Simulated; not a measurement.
Computed with an electronic-structure code, DFT PBE, scalar-relativistic, plane waves, PAW. All cells share a 420 eV cutoff and Γ-centred k meshes spaced at most about 0.3 Å⁻¹ (about 0.25 or finer for metals, 2π included). No spin polarisation.

The zero of energy is the elements' standard structures at the same level; no fitted shifts are applied.

These are static total energies at zero pressure. Larger cells and other orderings weren't all tried, so the list isn't exhaustive. These runs have no spin–orbit coupling, which can matter for Te. Kohn–Sham gaps at this level usually fall short of measured ones. The missing spin–orbit coupling can work the other way here. The reference forms of S and Te are held partly by dispersion forces, which this level lacks.

A search for SrIn2Te2S2 gave 4 distinct relaxed structures. Coordination counts S or Te atoms around In and Sr (for each partner element, those within 1.25 times its shortest distance or 1.15 times the sum of covalent radii, where it is the nearest in units of that sum or under 1.3). Cells relaxed within their symmetry can be saddle points.

Problem. What is the best candidate for SrIn2Te2S2?

Solution. The one with space group C2 (No. 5), reached from: a relaxed cell, shaken at random and relaxed again. It has a = 12.636 Å, b = 6.011 Å, c = 6.953 Å, β = 116.5°, 33.8 Å³/atom, a gap of 1.58 eV on the mesh. Sr is surrounded by 2 S at 2.96 Å and 4 Te at 3.51–3.52 Å; In has 2 S at 2.47–2.55 Å and 2 Te at 2.86–2.87 Å; Te has 2 In at 2.86–2.87 Å and 2 Sr at 3.51–3.52 Å; around S lie 2 In at 2.47–2.55 Å and 1 Sr at 2.96 Å. Its energy over the elements is −0.821 eV/atom. A negative formation energy is needed for stability but isn't enough: competing phases decide. An observed structure of this formula, if there is one, may be missing.

```
Sr In Te S
1.0
     6.31823   -3.00563    0.00000
     6.31823    3.00563    0.00000
    -3.10591    0.00000    6.22054
Sr In Te S
1 2 2 2
Cartesian
  6.3182 2.9157 0.0000
  6.5686 0.3057 3.1001
  2.9619 0.3057 3.1205
  4.7433 -0.0816 0.9209
  4.7872 -0.0816 5.2996
  8.9778 -0.1781 3.3090
  0.5528 -0.1781 2.9115
```

Problem. How much higher is the I4/mmm structure with 28.2 Å³/atom and coordination Sr 6, In 6 (reached from: random cell)?

Solution. 188 meV/atom. It has no gap on its mesh.

Problem. How much higher is the C2/m structure with 32.7 Å³/atom and coordination Sr 6, In 5 (reached from: Nd2Re2Si2C type (C2/m))?

Solution. 8 meV/atom. Its gap on the mesh is 1.25 eV.
